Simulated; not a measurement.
input.yaml

```yaml
crystal:
  lattice:
    - [0.0, 3.7026530898, 3.7026530898]
    - [3.7026530898, 0.0, 3.7026530898]
    - [3.7026530898, 3.7026530898, 0.0]
  atoms:
    - { symbol: Tl, position: [0.125, 0.125, 0.125] }
    - { symbol: Tl, position: [0.875, 0.875, 0.875] }
hamiltonian:
  xc: blyp
  pseudopotentials:
    kind: paw
    paw:
      Tl: "pseudopotentials/Tl.paw"
basis:
  ecutwfc: 420
  fft_grid_basis: typed
kpoints:
  mp_grid: { grid: [12, 12, 12], shift: [0, 0, 0] }
magnetization:
  spin_polarized: false
scf:
  occupations: { method: fermi_dirac, width: 0.1 }
output:
  write_density: true
  write_potential: true
  elf: true
  volumetric_format: npy
```

Output

```
Engine: dft, aarch64-unknown-linux-gnu
Pseudopotentials: kind: paw
Pseudopotential: Tl, paw, valence charge 13, recommended cutoff 420 eV (normal) 
Functional definition: BLYP
  parameter beta = 0.0042
  parameter a = 0.04918
  parameter b = 0.132
  parameter c = 0.2533
  parameter d = 0.349
  exchange = b88_x(beta = beta)
  correlation = lyp_c(a = a, b = b, c = c, d = d)
Crystal: 2 atoms, lattice volume = 101.524 Å³
Basis set: ecut = 420 eV, 1989 PW (Γ), exchange–correlation on 72×72×72 points (8 copies of the dense FFT grid, shifted against one another)
Bands: 17, of which v1, the nominal top of the filled ones, is band 13 counted from 1 (12 counted from 0)
Symmetry: 48 space group operations
Space group: Fd-3m (ITA 227), of the structure as read, at distance tolerance 4.7e-5 Å
k-points: 72 of 1728
Non-local potential: Tl, projectors of the file, l = 0: 2, l = 1: 2, l = 2: 2, l = 3: 1
PAW form: soft (Blöchl's): semilocal exchange-correlation on the pseudo side does not see the compensation charge
PAW frozen core: Tl, regenerated for the run's functional, and the local potential with it (the file was generated under x = pbe(κ = 0.804, μ = 0.2195149727645171), c = pbe(β = 0.06672455060314922))
PAW one-centre angular grid: Tl, 590 points (default); XC on 64 Gauss nodes
Initial density: superposition of atomic densities (neutral atoms: chi_scale 0, normalization atom), corrected by the library's trained network
Initial wavefunctions: pseudopotential atomic-orbital guess
Functional: x = b88, c = lyp
SCF iter   1: F=—  HF=-22943.693807 eV  |F-HF|=—  |Δ(HF+E_count)|=         —  Δρ=4.01e-3  dr2=1.16e-2  ethr=1.77e-3  ⟨swp⟩=5.7  Hψ=6041  notcnv=0
SCF iter   2: F=—  HF=-22943.692862 eV  |F-HF|=—  |Δ(HF+E_count)|=   9.45e-4  Δρ=2.69e-3  dr2=6.85e-3  ethr=4.45e-5  ⟨swp⟩=2.0  Hψ=2737  notcnv=0
SCF iter   3: F=—  HF=-22943.689738 eV  |F-HF|=—  |Δ(HF+E_count)|=   3.12e-3  Δρ=3.46e-4  dr2=7.38e-5  ethr=2.64e-5  ⟨swp⟩=2.0  Hψ=2090  notcnv=0
SCF iter   4: F=—  HF=-22943.689860 eV  |F-HF|=—  |Δ(HF+E_count)|=   1.23e-4  Δρ=5.07e-5  dr2=2.56e-6  ethr=2.84e-7  ⟨swp⟩=2.0  Hψ=2165  notcnv=0
iter 5 did not close the SCF: its close was put off for the readings that it lacked (scf_convergence_deferred on its scf_iter line)
SCF iter   5: F=-22943.689864 eV  HF=-22943.689864 eV  |F-HF|=4.52e-8  |Δ(HF+E_count)|=   3.64e-6  Δρ=7.03e-6  dr2=4.31e-8  ethr=9.84e-9  ⟨swp⟩=2.4  Hψ=2242  notcnv=0
SCF iter   6: F=-22943.689864 eV  HF=-22943.689864 eV  |F-HF|=9.90e-10  |Δ(HF+E_count)|=   6.10e-8  Δρ=9.47e-7  dr2=1.35e-9  ethr=1.66e-10  ⟨swp⟩=1.0  Hψ=3731  notcnv=0
SCF 1 converged in 6 iterations: F = -22943.689864 eV  dr2 = 1.35e-9
SCF converged after 6 iterations
Free energy (F): -22943.689864 eV
Harris-Foulkes:  -22943.689864 eV  (|F-HF|=9.90e-10)
Internal energy: -22943.619771 eV  (E = F + TS)
E sigma→0 (E₀):  -22943.654818 eV
Entropy (-TS):   -0.070093 eV (-35.046 meV/atom)
Fermi energy:    4.577016 eV
--- Per-component energies (eV) ---
  E_band       = -135.752193
  E_kinetic    = 663.864773
  E_local      = -2636.139111  (includes V_loc(G=0)·N_el)
  E_nonlocal   = 630.933431
  E_hartree    = 1010.739886
  E_xc         = -454.501334
  E_vxc        = -275.924158  (∫ρ·V_xc dr)
  E_paw        = -20388.012513  (= ΣΔE_a)
  E_vpaw       = -539.968493  (= ΣTr[D̂ρ^β])
  E_aug_tail   = 0.000059  (compensation charges beyond the density's cutoff)
  E_ewald      = -1770.215661
  E_core_change = -0.289301  (= ΣΔE_core)
  E_smearing   = -0.070093  (= −TS)
  E_closure    = -0.000000  (closes the sum)
  Σ components = -22943.689864   (vs F -22943.689864, Δ=0.00e0)
--- Band table (eV; the first three rows and the last of 72) ---
  k-point 0: bands = ["-7.1727", "-7.1727", "-7.1727", "-7.1160", "-7.1160", "-6.7387", "-6.7387", "-6.7387", "-6.7017", "-6.7017", "-3.6537", "2.1688", "6.4024", "6.4024", "6.4024", "7.9993", "7.9993"]
  k-point 1: bands = ["-7.1807", "-7.1807", "-7.1718", "-7.1051", "-7.1051", "-6.7485", "-6.7485", "-6.7433", "-6.6933", "-6.6933", "-3.6024", "2.0082", "6.2294", "6.2839", "6.2839", "8.0928", "8.1422"]
  k-point 2: bands = ["-7.1943", "-7.1943", "-7.1694", "-7.0841", "-7.0841", "-6.7654", "-6.7654", "-6.7556", "-6.6800", "-6.6800", "-3.4521", "1.5809", "5.8505", "6.0313", "6.0313", "8.4459", "8.4459"]
  k-point 71: bands = ["-7.2549", "-7.2549", "-7.0312", "-7.0312", "-6.9231", "-6.9231", "-6.8713", "-6.8713", "-6.6075", "-6.6075", "-1.4077", "-1.4077", "3.9098", "3.9098", "8.1758", "8.1758", "9.6547"]
```

Run time: the run behind this (2 atoms in its input) took 2.9 s of wall time on 2 threads of Arm Neoverse V2. The host was shared, so the time is rough. The program was a development build.
